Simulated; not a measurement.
Level of theory: DFT PBE, scalar-relativistic, plane waves, PAW. All cells share a 420 eV cutoff and Γ-centred k meshes spaced at most about 0.3 Å⁻¹ (about 0.25 or finer for metals, 2π included). No spin polarisation.

Temperature and zero-point effects are left out.

Question: Which of these relaxed structures of Sn2F is the lowest in energy?
1.

Space group Pn-3m:1 (No. 224). a = 5.435 Å, b = 5.435 Å, c = 5.435 Å, α = 90.00°, β = 90.00°, γ = 90.00°
```json
{"atom": "Sn", "site": "4b", "symmetry": ".-3m", "x": "0.2500", "y": "0.2500", "z": "0.2500"}
{"atom": "F", "site": "2a", "symmetry": "-43m", "x": "0.0000", "y": "0.0000", "z": "0.0000"}
```

2.

Space group Fd-3m:1 (No. 227). a = 8.490 Å, b = 8.490 Å, c = 8.490 Å, α = 90.00°, β = 90.00°, γ = 90.00°
| atom | site | symmetry | x | y | z |
| --- | --- | --- | --- | --- | --- |
| Sn | 16d | .-3m | 0.1250 | 0.8750 | 0.3750 |
| F | 8a | -43m | 0.5000 | 0.0000 | 0.5000 |

3.

Space group F-43m (No. 216). a = 6.700 Å, b = 6.700 Å, c = 6.700 Å, α = 90.00°, β = 90.00°, γ = 90.00°
| atom | site | symmetry | x | y | z |
| --- | --- | --- | --- | --- | --- |
| Sn | 4c | -43m | 0.2500 | 0.2500 | 0.2500 |
| Sn | 4b | -43m | 0.5000 | 0.0000 | 0.0000 |
| F | 4a | -43m | 0.0000 | 0.0000 | 0.0000 |

Answer: 1. The next of these, cell 3, lies 105 meV/atom higher. Forms: cell 1 cuprite type, Pn-3m; cell 3 F-43m; cell 2 Fd-3m. Counting F atoms around Sn (those within 1.25 times the shortest such distance or 1.15 times the sum of covalent radii, 1.27 where that leaves under three; the shortest distance is added where it exceeds 1.18 times the sum of covalent radii; a slash parts the counts of unlike sites): cell 1 has Sn 2 from 2.4 Å; cell 3 has Sn 4 from 2.9 Å/6 from 3.4 Å; cell 2 has Sn 6 from 3.5 Å. All come from invented guesses. The lowest form computed isn't among them: it has space group Immm (No. 71), 23.5 Å³/atom and lies 233 meV/atom below the best shown.

In F-43m an odd number of electrons in the primitive cell allows no gap without spin; a larger cell or a magnetic state could open one. Cells relaxed within their symmetry can be saddle points. Some structure types and database cells were kept out of the candidates from the start, so a known form may be missing.
